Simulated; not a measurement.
# H-SiSi-Cl chair bilayer (like faces together) in a perpendicular field, part 2 of 4

Wanted: the out-of-plane response of the H-SiSi-Cl chair bilayer (like faces together). A positive field points along +c.

Plane-wave DFT, RPBE-D3(BJ), built-in PAW (the session's first sound run).

So far. Step 2 (Relaxing the slab): The lattice constant a goes from 3.663 to 3.824 Å.

**3. Single point, field 0**

A sawtooth potential applies the field, turning back in the middle of the vacuum. With the dipole correction the typed value is the field outside the slab. The induced dipole is small, so the SCF threshold is tight.

The cell differs from the one that the last finished run ended in (c 45.560 → 26.923 Å).

Input file input.yaml:

```yaml
crystal:
  lattice:
    - [3.82413155, 0.0, 0.0]
    - [-1.912065775, 3.3117950697, 0.0]
    - [0.0, 0.0, 26.9229453876]
  atoms:
    - { symbol: Cl, position: [0.6666666667, 0.3333333333, 0.3342873475] }
    - { symbol: Si, position: [0.6666666667, 0.3333333333, 0.4109746418] }
    - { symbol: Si, position: [0.3333333333, 0.6666666667, 0.437611277] }
    - { symbol: H, position: [0.3333333333, 0.6666666667, 0.4929067637] }
    - { symbol: Cl, position: [0.0, 0.0, 0.6657126525] }
    - { symbol: Si, position: [0.0, 0.0, 0.5890394027] }
    - { symbol: Si, position: [0.6666666667, 0.3333333333, 0.5625184601] }
    - { symbol: H, position: [0.6666666667, 0.3333333333, 0.5072638026] }
kpoints:
  mp_grid: { grid: [18, 18, 1] }
  band_path:
    path: [[0, 0, 0], [0.5, 0, 0], [0.33333333, 0.33333333, 0], [0, 0, 0]]
    npoints: 16
hamiltonian:
  xc: rpbe
  dispersion: d3bj
scf:
  occupations: { method: fermi_dirac, width: 0.05 }
  convergence: { dr2_threshold: 1.0e-10 }
efield:
  axis: 3
  dipole_correction: true
  ramp_position: 0.97
  ramp_width: 0.06
  amplitude: 0
output:
  dos: { projected: true, e_range: [-6, 5] }
  bader: true
  write_potential: true
  write_density: true
  volumetric_format: npy
  elf: true
```

Run with:

```bash
> dft run input.yaml --threads 4 --pin off --max-ram 6144MiB --backend cpu --events-out ev --progress --plain --runs-dir out
```

Numbers of over 12 decimals in the logs are rounded to 6 here.

What it wrote:

```text
[...]
Crystal: 8 atoms, lattice volume = 340.972 Å³
Basis set: ecut = 420 eV, 6677 PW (Γ)
Bands: 24, of which v1, the nominal top of the filled ones, is band 16 counted from 1 (15 counted from 0)
Symmetry: 6 space group operations
[...]
k-points: 37 of 324 (time reversal used)
[...]
SCF iter   1: F=—  HF=-4761.492168 eV  |F-HF|=—  |Δ(HF+E_count)|=         —  Δρ=2.12e-3  dr2=1.66e-2  ethr=1.77e-3  p=0.000 e·Å  D=4.22e-5 V/Å  ΔV_dip=-0.00 eV  dr2_dipole=2.06e-4  V_vac-E_F(+/−)=5.15/5.15 eV  ⟨swp⟩=10.3  Hψ=6488  notcnv=0  defer=9
efield: sawtooth ramp at fractional position 0.9700 (set: `efield.ramp_position`, or a place that a band, a saddle search or an elastic batch's reference lends), width 0.0600; the density the first Hamiltonian is built on has a dipole p = 0.000 e·Å; the dipole correction subtracts the counter field D = 4.22e-5 V/Å, which shifts the + side's vacuum level by -0.00 eV against the − side's; the planar-averaged density in the ramp window peaks in size at 4.2e-6 e/Å³
[...]
SCF iter   2: F=—  HF=-4761.493712 eV  |F-HF|=—  |Δ(HF+E_count)|=   1.54e-3  Δρ=1.15e-3  dr2=9.17e-3  ethr=5.20e-5  p=0.014 e·Å  D=7.44e-3 V/Å  ΔV_dip=-0.20 eV  dr2_dipole=1.27e-3  V_vac-E_F(+/−)=5.14/5.34 eV  ⟨swp⟩=2.9  Hψ=1921  notcnv=0  defer=84
[...]
SCF iter  12: F=-4761.493663 eV  HF=-4761.493663 eV  |F-HF|=2.09e-11  |Δ(HF+E_count)|=  2.79e-10  Δρ=6.54e-8  dr2=1.90e-11  ethr=1.00e-12  p=0.003 e·Å  D=1.62e-3 V/Å  ΔV_dip=-0.04 eV  dr2_dipole=2.08e-12  V_vac-E_F(+/−)=5.16/5.21 eV  ⟨swp⟩=11.1  Hψ=3236  notcnv=0
SCF 1 converged in 12 iterations: F = -4761.493663 eV  dr2 = 1.90e-11
[...]
NSCF: frozen V_eff on 49 k-points
efield: sawtooth ramp at fractional position 0.9700 (kept from the solve that this one continues, or follows in the run), width 0.0600; the density the first Hamiltonian is built on has a dipole p = 0.003 e·Å; the dipole correction subtracts the counter field D = 1.62e-3 V/Å, which shifts the + side's vacuum level by -0.04 eV against the − side's; the planar-averaged density in the ramp window peaks in size at 1.4e-6 e/Å³
WARN: The output density's exchange-correlation potential varies sharply where the density is thin. Do not read a vacuum level from v_tot or v_xc, or from such a field of the output density. On a cell that repeats whose density bears no net charge and no dipole along the vacuum's axis use v_es (v_loc + v_h of the components); under efield.dipole_correction with no amplitude use v_es + v_field, which holds any externa [...]
SCF converged after 12 iterations
Free energy (F): -4761.493663 eV
[...]
Internal energy: -4761.493663 eV  (E = F + TS)
E sigma→0 (E₀):  -4761.493663 eV
Entropy (-TS):   -0.000000 eV (-0.000 meV/atom)
Fermi energy:    -1.010953 eV
Dipole field:    D = 0.001617 V/Å  (p = 0.003047 e·Å, saw-weighted, corrected)
Work function:   Φ+ = 5.1641 eV   Φ− = 5.2077 eV
Levels:          The Fermi level and band energies are counted from a zero that moves with the ramp; work functions are not
[...]
--- Band table (eV; the first three rows and the last of 37) ---
  k-point 0: bands = [... 12 lower, -1.8197, -1.8197, -1.7286, -1.7286, -0.3646, 0.5412, 1.8918, 1.8918, ... 4 higher]
  k-point 1: bands = [... 12 lower, -2.0516, -1.9879, -1.8891, -1.7838, -0.1851, 0.7429, 1.8648, 2.0174, ... 4 higher]
  k-point 2: bands = [... 12 lower, -2.5911, -2.4252, -2.0614, -1.9314, 0.0843, 1.0232, 1.7846, 2.0723, ... 4 higher]
  k-point 36: bands = [... 12 lower, -4.3249, -4.1425, -3.9947, -3.7627, 1.3213, 1.8860, 2.5413, 3.2702, ... 4 higher]
--- Bader charges: 8 sites ---
  site symbol  charge [e]  shift [e]
     0     Cl     -0.7337     0.0041
     1     Si      0.6472     0.0139
     2     Si      0.7367     0.0219
     3      H     -0.6488     0.0039
     4     Cl     -0.7338     0.0041
     5     Si      0.6482     0.0136
     6     Si      0.7320     0.0216
     7      H     -0.6477     0.0039
  estimated error of the sums over rays = 4.3e-4 e
```

It took 46 s on 4 threads of Arm Neoverse V1, shared host; peak memory 0.74 GiB.

Numbers from this step:

```yaml
dipole_along_the_normal: 0.003047 e·Å
gap_along_the_path: 1.364 eV
smallest_direct_gap_along_the_path: 1.364 eV
step_between_the_vacuum_levels: -0.04354 eV
ionisation_energy_upper_face: 5.882 eV
electron_affinity_upper_face: 4.518 eV
ionisation_energy_lower_face: 5.925 eV
gap_the_smaller_of_path_and_mesh: 1.364 eV
```

Running mean over a fixed 2.5 Å (it still follows the layers) of the planar mean; the ramp of the sawtooth is left out. Electron's electrostatic potential energy less the Fermi level against z:

```
z (Å)  electron's electrostatic potential energy less the Fermi level (eV)
    4                                                                 5.21
    5                                                                 5.21
    6                                                                 5.20
    7                                                                 4.91
    8                                                                 2.06
    9                                                               0.0861
   10                                                                -3.49
   11                                                                -6.50
   12                                                                -6.11
   13                                                                -1.45
   14                                                                -1.82
   15                                                                -6.34
   16                                                                -6.37
   17                                                                -3.24
   18                                                                0.189
   19                                                                 2.27
   20                                                                 4.94
   21                                                                 5.16
   22                                                                 5.16
   23                                                                 5.16
```

The density of states has structure finer than the step of the table below, so its rows give means over 0.2 eV, whole bins alone (the curve runs from -6 to 2.63 eV). Peaks (eV: height): -5.23: 11.7, -4.57: 12.0, -4.29: 7.24, -3.68: 6.89, -3.30: 14.5, -3.11: 12.9, 2.24: 6.78.

Density of states against energy, zero at the Fermi level of the run, which the smearing sets inside the gap; means over each step:

```csv
energy (eV),density of states (states/eV a cell)
-5.8,0
-5.6,2.43
-5.4,3.38
-5.2,4.97
-5.0,3.18
-4.8,3.38
-4.6,8.02
-4.4,6.53
-4.2,5.53
-4.0,4.50
-3.8,5.05
-3.6,5.50
-3.4,6.36
-3.2,9.24
-3.0,4.32
-2.8,2.71
-2.6,3.14
-2.4,3.37
-2.2,3.66
-2.0,4.26
-1.8,3.41
-1.6,2.24
-1.4,1.68
-1.2,1.29
-1.0,1.10
-0.8,0.508
-0.6,0
-0.4,0
-0.2,0
0.0,0
0.2,0
0.4,0
0.6,0.00871
0.8,0.153
1.0,0.387
1.2,2.17
1.4,2.47
1.6,1.98
1.8,2.02
2.0,2.26
2.2,4.64
2.4,3.97
```

Projected DOS per atom over height of the atomic layer and energy from the Fermi level. Layers: Cl Si Si H2 Si Si Cl from below.

Values in states/eV, 22 rows by 7 columns, each cell a mean:
```
0.20 0.69 0.41 0.09 0.43 0.84 0.25
0.16 0.59 0.36 0.09 0.45 0.62 0.14
0.07 0.39 0.33 0.06 0.35 0.40 0.07
0.08 0.42 0.41 0.08 0.37 0.40 0.07
0.01 0.05 0.04 0.01 0.03 0.04 0.01
0.00 0.00 0.00 0.00 0.00 0.00 0.00
0.00 0.00 0.00 0.00 0.00 0.00 0.00
0.00 0.00 0.00 0.00 0.00 0.00 0.00
0.02 0.05 0.07 0.00 0.06 0.04 0.02
0.11 0.20 0.28 0.00 0.28 0.19 0.11
0.25 0.27 0.42 0.01 0.42 0.27 0.24
0.66 0.41 0.72 0.04 0.74 0.43 0.67
0.82 0.28 0.60 0.10 0.56 0.28 0.77
0.91 0.17 0.43 0.11 0.34 0.15 0.69
1.95 0.27 0.43 0.26 0.53 0.26 2.14
2.18 0.52 0.43 0.18 0.40 0.45 2.04
1.32 0.60 0.42 0.12 0.44 0.62 1.32
1.30 0.61 0.58 0.22 0.60 0.60 1.33
1.54 0.70 0.78 0.25 0.65 0.76 1.63
0.55 0.45 0.45 0.14 0.46 0.46 0.76
0.54 0.49 0.49 0.23 0.66 0.54 0.47
0.05 0.04 0.03 0.02 0.05 0.04 0.03
```
Columns: height of the atomic layer (Å) from 9 to 17.9 (not evenly spaced); rows upwards: energy from the Fermi level (eV) from -5.96 to 2.59.

The electronic bands at the labelled points (eV, zero at the Fermi level of the run, which the smearing sets inside the gap):

```csv
point,band 13,band 14,band 15,band 16,band 17,band 18,band 19,band 20
Γ,-0.81,-0.81,-0.72,-0.72,0.65,1.55,2.90,2.90
halfway,-2.89,-2.24,-1.57,-1.41,1.24,1.78,2.43,3.61
M,-3.38,-3.17,-2.00,-1.83,1.04,1.22,2.24,2.99
halfway,-3.29,-3.20,-2.60,-2.42,2.33,2.53,2.96,3.18
K,-3.31,-3.13,-2.98,-2.75,2.33,2.90,3.55,4.28
halfway,-2.94,-2.44,-2.04,-1.91,1.79,2.86,3.36,3.46
Γ,-0.81,-0.81,-0.72,-0.72,0.65,1.55,2.90,2.90
```

ELF in the ca plane at fractional y = 0.333, with atoms of Cl and Si and H within 0.2 Å of it. It is the smooth field of the valence electrons, not physical close to the nuclei.

Ten even steps from '0' (0.00 × 1e-1) to '9' (9.97 × 1e-1), each cell a mean:
```
88643588862002445788730134431000000000000000
88875357751159974467630001100000000000000000
55786233331289995234420000000000000000000000
54787232331299995333420000000000000000000000
88875346651169984357630000000000000000000000
88743578862013545788730123321000000000000000
65311478752100014788621367753100000000000000
10000356643321002566422578874200000000000000
00000356543321002566422578874200000000000000
55311478752100014788621367763100000000000000
```
Columns run along c (16.0 Å, from fractional 0.33 to 0.92 of the cell), rows up along a (3.8 Å). Atoms in or near the plane, at fractional coordinates: Cl at (0.33, 0.67), Si at (0.41, 0.67), Si at (0.56, 0.67), H at (0.51, 0.67).

Electrostatic potential energy in the ca plane at fractional y = 0.333, with atoms of Cl and Si and H within 0.2 Å of it. With pseudopotentials it is smooth inside the atoms' cores, unlike the true potential.

Ten even steps from '0' (-52 eV) to '9' (4 eV), each cell a mean:
```
99999999999999999988899877889999998877899999
99999999999999999843478632478999887423789999
99999999999999999510047300058996365000489999
99999999999999999500037300058996164000489999
99999999999999999732368521378999886312689999
99999999999999999987899877789999998777899999
99999999999999999999999988888999999988889999
99999999999999999999999998888999999998889999
99999999999999999999999998888999999998888999
99999999999999999999999998888999999988889999
```
Columns run along c (16.0 Å, from fractional 0.08 to 0.67 of the cell; values clipped at the 3rd and 97th percentile), rows up along a (3.8 Å). Atoms in or near the plane, at fractional coordinates: Cl at (0.33, 0.67), Si at (0.41, 0.67), Si at (0.56, 0.67), H at (0.51, 0.67).

Valence density in the ca plane at fractional y = 0.333, with atoms of Cl and Si and H within 0.2 Å of it. It is the smooth field of the valence electrons, not physical close to the nuclei.

Ten steps, logarithmic in the rise over the least value, from '0' (0.0 e/Å³) to '9' (1.7 e/Å³), each cell a mean:
```
00000000124677655567654334455676643334321000
00000000146899976667654346666667643222211000
00000000247999987645654468987556642111100000
00000000247988997645654469987446642111100000
00000000146999977666654356776666643222210000
00000000125788765667654334456676643333321000
00000000012455444566654333334566544455532100
00000000001222223455554332224556544566643100
00000000001122222455554332223555544566643100
00000000012344433456654332334566544455542100
```
Columns run along c (16.0 Å, from fractional 0.17 to 0.76 of the cell), rows up along a (3.8 Å). Atoms in or near the plane, at fractional coordinates: Cl at (0.33, 0.67), Si at (0.41, 0.67), Si at (0.56, 0.67), H at (0.51, 0.67).

The gap is 1.36 eV, with the valence edge 5.88 eV and the conduction edge 4.52 eV under the upper vacuum level.

**4. Single point, field 0.1 V/Å**

input.yaml: that of step 3 with these lines changed.

```diff
@@ -30,6 +30,4 @@
   ramp_width: 0.06
-  amplitude: 0
+  amplitude: 0.1
 output:
-  dos: { projected: true, e_range: [-6, 5] }
-  bader: true
   write_potential: true
@@ -37,2 +35 @@
   volumetric_format: npy
-  elf: true
```

What it wrote:

```text
[...]
Crystal: 8 atoms, lattice volume = 340.972 Å³
Basis set: ecut = 420 eV, 6677 PW (Γ)
Bands: 24, of which v1, the nominal top of the filled ones, is band 16 counted from 1 (15 counted from 0)
Symmetry: 6 space group operations
[...]
k-points: 37 of 324 (time reversal used)
[...]
k-point 0: bands = [... 12 lower, -1.8314, -1.8314, -1.7172, -1.7172, -0.3687, 0.5492, 1.8954, 1.8954, ... 4 higher]
  k-point 1: bands = [... 12 lower, -2.0577, -1.9811, -1.8993, -1.7738, -0.1899, 0.7510, 1.8682, 2.0106, ... 4 higher]
  k-point 2: bands = [... 12 lower, -2.5803, -2.4336, -2.0696, -1.9234, 0.0793, 1.0316, 1.7759, 2.0760, ... 4 higher]
  k-point 36: bands = [... 12 lower, -4.3275, -4.2042, -3.9463, -3.7594, 1.3389, 1.8615, 2.5470, 3.2610, ... 4 higher]
[key lines of the parts left out:]
SCF converged after 14 iterations
Free energy (F): -4761.497104 eV
Fermi energy:    -1.008863 eV
Dipole field:    D = 0.034905 V/Å  (p = 0.065772 e·Å, saw-weighted, corrected)
```

Run time: 19 s. Hardware: 4 threads; peak memory 0.73 GiB.

The dipole is 0.0658 e·Å, 0.0627 e·Å from its value without field, and the gap 1.348 eV.

**5. Single point, field -0.1 V/Å**

input.yaml: that of step 4 with these lines changed.

```diff
@@ -30,3 +30,3 @@
   ramp_width: 0.06
-  amplitude: 0.1
+  amplitude: -0.1
 output:
```

What it wrote:

```text
[...]
Crystal: 8 atoms, lattice volume = 340.972 Å³
Basis set: ecut = 420 eV, 6677 PW (Γ)
Bands: 24, of which v1, the nominal top of the filled ones, is band 16 counted from 1 (15 counted from 0)
Symmetry: 6 space group operations
[...]
k-points: 37 of 324 (time reversal used)
[...]
k-point 0: bands = [... 12 lower, -1.8402, -1.8402, -1.7084, -1.7084, -0.3639, 0.5354, 1.8716, 1.8716, ... 4 higher]
  k-point 1: bands = [... 12 lower, -2.0838, -1.9567, -1.9080, -1.7651, -0.1839, 0.7371, 1.8453, 2.0046, ... 4 higher]
  k-point 2: bands = [... 12 lower, -2.6191, -2.3996, -2.0784, -1.9145, 0.0858, 1.0166, 1.7827, 2.0771, ... 4 higher]
  k-point 36: bands = [... 12 lower, -4.3319, -4.0808, -4.0416, -3.7550, 1.3020, 1.9091, 2.5337, 3.2795, ... 4 higher]
[key lines of the parts left out:]
SCF converged after 15 iterations
Free energy (F): -4761.496494 eV
Fermi energy:    -1.002521 eV
Dipole field:    D = -0.031666 V/Å  (p = -0.059669 e·Å, saw-weighted, corrected)
```

The job ended after 19 s (4 threads; peak memory 0.72 GiB; 75 s of CPU time).

The dipole is -0.0597 e·Å, -0.0627 e·Å from its value without field, and the gap 1.344 eV.

**6. Atoms held, field 0.5 V/Å**

input.yaml: that of step 5 with these lines changed.

```diff
@@ -30,3 +30,3 @@
   ramp_width: 0.06
-  amplitude: -0.1
+  amplitude: 0.5
 output:
```

What it wrote:

```text
[...]
Crystal: 8 atoms, lattice volume = 340.972 Å³
Basis set: ecut = 420 eV, 6677 PW (Γ)
Bands: 24, of which v1, the nominal top of the filled ones, is band 16 counted from 1 (15 counted from 0)
Symmetry: 6 space group operations
[...]
k-points: 37 of 324 (time reversal used)
[...]
k-point 0: bands = [... 12 lower, -1.9833, -1.9833, -1.5715, -1.5715, -0.4165, 0.6013, 1.7835, 1.7835, ... 4 higher]
  k-point 1: bands = [... 12 lower, -2.2147, -2.0479, -1.8257, -1.6313, -0.2404, 0.8025, 1.7395, 1.8780, ... 4 higher]
  k-point 2: bands = [... 12 lower, -2.6908, -2.3139, -2.2134, -1.7853, 0.0267, 1.0808, 1.6497, 2.0387, ... 4 higher]
  k-point 36: bands = [... 12 lower, -4.4506, -4.4167, -3.7434, -3.6558, 1.3906, 1.7491, 2.5498, 3.2267, ... 4 higher]
[key lines of the parts left out:]
SCF converged after 15 iterations
Free energy (F): -4761.573615 eV
Fermi energy:    -0.963203 eV
Dipole field:    D = 0.168156 V/Å  (p = 0.316862 e·Å, saw-weighted, corrected)
```

Wall time 21 s (4 threads); peak memory 0.73 GiB; 83 s of CPU time.

The dipole is 0.317 e·Å, 0.314 e·Å from its value without field, and the gap 1.155 eV.

**7. Single point, field -0.3 V/Å**

input.yaml: that of step 6 with these lines changed.

```diff
@@ -30,4 +30,6 @@
   ramp_width: 0.06
-  amplitude: 0.5
+  amplitude: -0.3
 output:
+  dos: { projected: true, e_range: [-6, 5] }
+  bader: true
   write_potential: true
@@ -35 +37,2 @@
   volumetric_format: npy
+  elf: true
```

What it wrote:

```text
[...]
Crystal: 8 atoms, lattice volume = 340.972 Å³
Basis set: ecut = 420 eV, 6677 PW (Γ)
Bands: 24, of which v1, the nominal top of the filled ones, is band 16 counted from 1 (15 counted from 0)
Symmetry: 6 space group operations
[...]
k-points: 37 of 324 (time reversal used)
[...]
--- Bader charges: 8 sites ---
  site symbol  charge [e]  shift [e]
     0     Cl     -0.7222     0.0041
     1     Si      0.6754     0.0100
     2     Si      0.7094     0.0180
     3      H     -0.6537     0.0039
     4     Cl     -0.7451     0.0040
     5     Si      0.6181     0.0174
     6     Si      0.7609     0.0254
     7      H     -0.6427     0.0040
  estimated error of the sums over rays = 4.5e-4 e
[key lines of the parts left out:]
SCF converged after 16 iterations
Free energy (F): -4761.520973 eV
Fermi energy:    -0.972925 eV
Dipole field:    D = -0.098248 V/Å  (p = -0.185132 e·Å, saw-weighted, corrected)
```

Elapsed: 49 s, on 4 threads; peak memory 0.72 GiB; 3.2 min of CPU time.

The dipole is -0.185 e·Å, -0.188 e·Å from its value without field, and the gap 1.264 eV.

(Part 2 of 4 ends here.)

[Logs are printed without paths, hosts, clocks, repeated set-up lines and the standing remarks that a program may print on its own settings, such as how far it seeks lower states.]

[Hosts, paths, dates, database ids (printed as entryN), source tags and the programs' standing remarks are cut or masked in the printed files.]

[Maps of the electrostatic potential energy from the program leave out the sawtooth potential of an applied field or a dipole correction, so their vacuum need not be flat; planar profiles and work functions include it.]

[The density of states shown here was stored with 400 of the rows of the run's finer table, so its peaks can read low, often by over a quarter, or be missed, and its means over a window can be off by a tenth or more.]
